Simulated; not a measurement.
## ZrO₂ at a changed volume: ⁹¹Zr nuclear quadrupole resonance

Cell: a measured structure from the Crystallography Open Database (COD), relaxed with PBE at fixed cell and then changed (volume scaled by 1.04, ions relaxed).

Space group P4_2/nmc:1 (No. 137); a = 3.6434, c = 5.2451 Å.

```
site  Wyckoff  site symmetry       x       y       z
  Zr       2a           -4m2  0.0000  0.0000  0.0000
   O       4d           2mm.  0.0000  0.5000  0.1933
```

One atom of each set is listed.

Method: Kohn–Sham DFT, PBE, plane waves and PAW, scalar-relativistic, 420 eV cutoff, Γ-centred 8×8×6 k-points, Fermi–Dirac smearing 0.02 eV.

⁹¹Zr: I = 5/2, Q = -176.0 mb (year-2017 value). Static lattice, zero field.

(1) The simulated lines lie at 4.41, 8.82 MHz. What are |C_Q|, η and |V_zz| at Zr?

Results:

(1) For I = 5/2 and η = 0 the lines are 3|C_Q|/20 and twice that; η pulls their ratio below 2. Here |C_Q| = 29.4 MHz, η = 0.00 and |V_zz| = 6.91 × 10²¹ V/m². The calculation gives V_zz positive; the lines don't show the sign. The site has 8 O at 2.08–2.43 Å.

An axis of threefold or higher order runs through Zr, so V_zz lies along it and η is zero.

Without spin–orbit coupling (the program notes it for Zr) the gradients can shift by some per cent, and by up to a factor of two, as the program warns.

Time and hardware: the run behind this (6 atoms in its input) took 15 s of wall time on one thread of Intel Xeon 6975P-C (Granite Rapids), with a peak memory of 0.51 GiB. The command was `dft run input.yaml --threads 1 --pin off --max-ram 3072MiB --backend cpu --events-out ev --progress --plain --runs-dir out`. The host was shared with other jobs. The program was a development build.
